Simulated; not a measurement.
Method: DFT PBE, scalar-relativistic, plane waves, PAW. Several structures of PC₂ from a search were relaxed, and the powder pattern of one of them was computed from 10° to 70° in 2θ (λ = 1.5406 Å).

Cu Kα1 powder pattern (kinematic, no thermal factors).
| 2θ (°) | relative intensity |
| --- | --- |
| 21.75 | 19 |
| 22.14 | 100 |
| 26.86 | 61 |
| 36.85 | 41 |
| 38.97 | 7 |
| 39.74 | 3 |
| 41.34 | 17 |
| 41.44 | 40 |
| 44.22 | 6 |
| 44.34 | 9 |
| 47.19 | 12 |
| 48.87 | 3 |
| 50.10 | 1 |
| 50.24 | 2 |
| 50.67 | 16 |
| 54.19 | 2 |
| 54.95 | 7 |
| 55.37 | 11 |
| 57.80 | 8 |
| 59.07 | 2 |
| 60.95 | 5 |
| 62.23 | 6 |
| 62.30 | 4 |
| 65.16 | 4 |
| 66.81 | 2 |
| 68.10 | 8 |
| 68.95 | 5 |
| 69.22 | 4 |
| 69.93 | 11 |

Task: Which structure gives it?
1.

```cif
data_structure
_symmetry_space_group_name_H-M 'Immm'
_symmetry_Int_Tables_number 71
_cell_length_a 2.4824
_cell_length_b 6.9998
_cell_length_c 11.9131
_cell_angle_alpha 90.000
_cell_angle_beta 90.000
_cell_angle_gamma 90.000
_cell_volume 207.00
loop_
_atom_site_label
_atom_site_type_symbol
_atom_site_symmetry_multiplicity
_atom_site_Wyckoff_symbol
_atom_site_fract_x
_atom_site_fract_y
_atom_site_fract_z
_atom_site_occupancy
P1 P 4 i 0.50000 0.50000 0.64264 1
C1 C 8 l 0.00000 0.20965 0.76476 1
```

2.

```cif
data_structure
_symmetry_space_group_name_H-M 'C2/m'
_symmetry_Int_Tables_number 12
_cell_length_a 4.6390
_cell_length_b 8.1650
_cell_length_c 4.2632
_cell_angle_alpha 90.000
_cell_angle_beta 109.808
_cell_angle_gamma 90.000
_cell_volume 151.92
loop_
_atom_site_label
_atom_site_type_symbol
_atom_site_symmetry_multiplicity
_atom_site_Wyckoff_symbol
_atom_site_fract_x
_atom_site_fract_y
_atom_site_fract_z
_atom_site_occupancy
P1 P 4 i 0.76842 0.00000 0.81204 1
C1 C 8 j 0.64777 0.18364 0.97875 1
```

3.

```cif
data_structure
_symmetry_space_group_name_H-M 'R-3m:H'
_symmetry_Int_Tables_number 166
_cell_length_a 2.7759
_cell_length_b 2.7759
_cell_length_c 30.8622
_cell_angle_alpha 90.000
_cell_angle_beta 90.000
_cell_angle_gamma 120.000
_cell_volume 205.95
loop_
_atom_site_label
_atom_site_type_symbol
_atom_site_symmetry_multiplicity
_atom_site_Wyckoff_symbol
_atom_site_fract_x
_atom_site_fract_y
_atom_site_fract_z
_atom_site_occupancy
P1 P 6 c 0.33333 0.66667 0.75328 1
C1 C 6 c 0.66667 0.33333 0.99159 1
C2 C 6 c 0.66667 0.33333 0.94216 1
```

Result: 2. Its strongest line, at 2θ = 22.14°, has d = λ/(2 sin θ) = 4.011 Å and is the (0 0 1) reflection of the conventional C2/m cell with a = 4.639 Å, b = 8.165 Å, c = 4.263 Å, β = 109.8°. The others have their strongest lines at 14.9° (Immm); 17.2° (R-3m). In energy it lies 68 meV/atom above the lowest of those shown.

These are computed cells and needn't be stable.

Timing: 3 of the runs behind this (PBE cell relaxation; inputs of 6 atoms) took 74 s to 3.7 min of wall time each, on one thread of Intel Xeon Platinum 8488C (Sapphire Rapids). Launch command: `dft run input.yaml --threads 1 --pin off --max-ram 2560MiB --backend cpu --events-out ev --progress --plain --runs-dir out`. The hosts were shared, so the times are rough. The program was a development build.
